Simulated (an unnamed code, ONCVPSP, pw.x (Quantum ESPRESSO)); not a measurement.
# Equation-of-state test of one ONCV potential (sulfur)

sulfur, optimised norm-conserving Vanderbilt (ONCV), made with ONCVPSP 4.0.1.1 (patched build) (PBE, scalar-relativistic). Core [Ne], reference 3s2 3p3.5 (charge +0.5). Waves: 3s: rc 1.55 bohr, ncon 3, nbas 7, qcut 5 1/bohr, 2 projectors, debl 2.3 Ha; 3p: rc 1.54 bohr, ncon 5, nbas 8, qcut 3.8 1/bohr, 1 projector; d scattering state at 0.1 Ha: rc 1.55 bohr, ncon 4, nbas 8, qcut 6.9 1/bohr, 2 projectors, debl 2.7 Ha. Local part: polynomial inside 1.40 bohr (lpopt 5, dvloc0 0 Ha). Core correction: Teter function fitted to the true core (icmod 2), fcfact 0.7.

Crystal test: bcc S in pw.x 7.5, no spin, 15³ k-points, Fermi–Dirac smearing 0.01 Ry, cutoffs 75/300 Ry. The reference is all-electron LAPW (unnamed code) with the same functional, mesh and smearing; V0 and B0 come from Birch–Murnaghan fits to the pressures at five volumes. Errors are pseudo minus all-electron; Δ is the rms difference of the E(V) curves that follow from these fits, minima aligned, over ±6 % about the mean V0. Mesh and smearing are coarse, so the numbers serve the comparison and aren't converged zero-temperature values; the lattice is a test structure that the element need not adopt.

All-electron: a0 = 3.165 Å (V0 = 15.85 Å³/atom), B0 = 80.8 GPa.

Question: How far does the potential miss the all-electron equation of state?

Answer: mean pressure error (GPa): -0.18; a0 (Å): 3.162; a0 error (%): -0.07; B0 error (%): +0.3; Δ (meV/atom): 0.6.

```tsv
V (Å³/atom)	P all-electron (GPa)	P pseudo (GPa)
14.895	5.71	5.50
15.287	3.14	2.94
15.679	0.88	0.70
16.071	-1.10	-1.27
16.463	-2.84	-3.00
```

Question: At the middle volume, how do free energy and pressure move when the wave cutoff is lowered (ecutrho kept at four times it)?

Answer:

```tsv
cutoff (Ry)	shift of F (meV/atom)	shift of P (GPa)
34	+24.6	-0.06
45	+14.9	-0.19
60	+4.4	-0.19
```

Input at the middle volume:

```
&control
  calculation='scf', prefix='x', pseudo_dir='./', outdir='./tmp', tstress=.true., disk_io='none'
/
&system
  ibrav=0, nat=1, ntyp=1, ecutwfc=75, ecutrho=300, nbnd=10,
  occupations='smearing', smearing='fd', degauss=0.01
/
&electrons
  conv_thr=1e-09, mixing_beta=0.4, electron_maxstep=70
/
ATOMIC_SPECIES
S 1.0 S.UPF
CELL_PARAMETERS angstrom
  -1.57671351 1.57671351 1.57671351
  1.57671351 -1.57671351 1.57671351
  1.57671351 1.57671351 -1.57671351
ATOMIC_POSITIONS crystal
S 0.0000 0.0000 0.0000
K_POINTS automatic
15 15 15 0 0 0
```

```bash
pw.x < S.scf.in > S.scf.out
```

Lines of the output:

```
Message from routine setup:
     using ibrav=0 with symmetry is DISCOURAGED, use correct ibrav instead
     lattice parameter (alat)  =       5.1607  a.u.
     unit-cell volume          =     105.8071 (a.u.)^3
     number of electrons       =         6.00
     number of Kohn-Sham states=           10
     kinetic-energy cutoff     =      75.0000  Ry
     charge density cutoff     =     300.0000  Ry
     scf convergence threshold =      1.0E-09
     Exchange-correlation= PBE
     number of k points=   120  Fermi-Dirac smearing, width (Ry)=  0.0100
     iteration #  1     ecut=    75.00 Ry     beta= 0.40
     total energy              =     -25.00710288 Ry
     estimated scf accuracy    <       0.02426036 Ry
     iteration #  2     ecut=    75.00 Ry     beta= 0.40
     total energy              =     -25.00544756 Ry
     estimated scf accuracy    <       0.00518077 Ry
     iteration #  3     ecut=    75.00 Ry     beta= 0.40
     total energy              =     -25.00612179 Ry
     estimated scf accuracy    <       0.00002063 Ry
     iteration #  4     ecut=    75.00 Ry     beta= 0.40
     total energy              =     -25.00613350 Ry
     estimated scf accuracy    <       0.00000206 Ry
     iteration #  5     ecut=    75.00 Ry     beta= 0.40
     total energy              =     -25.00613380 Ry
     estimated scf accuracy    <       0.00000002 Ry
     iteration #  6     ecut=    75.00 Ry     beta= 0.40
     total energy              =     -25.00613381 Ry
     estimated scf accuracy    <          1.0E-09 Ry
     iteration #  7     ecut=    75.00 Ry     beta= 0.40
     the Fermi energy is     9.3111 ev
!    total energy              =     -25.00613381 Ry
     estimated scf accuracy    <          7.2E-13 Ry
     smearing contrib. (-TS)   =      -0.00364062 Ry
     The total energy is F=E-TS. E is the sum of the following terms:
     one-electron contribution =       5.34227112 Ry
     hartree contribution      =       0.94695354 Ry
     xc contribution           =      -9.30650044 Ry
     ewald contribution        =     -21.98521742 Ry
     convergence has been achieved in   7 iterations
          total   stress  (Ry/bohr**3)                   (kbar)     P=        6.95
     Message from routine punch:
     Nothing written, as per user request (disk_io='none')
```

The run at the middle volume (120 k-points, 7 iterations) took about 18 s on one core of a shared host (Neoverse-V1, 32 threads, 247 GiB, load 32).
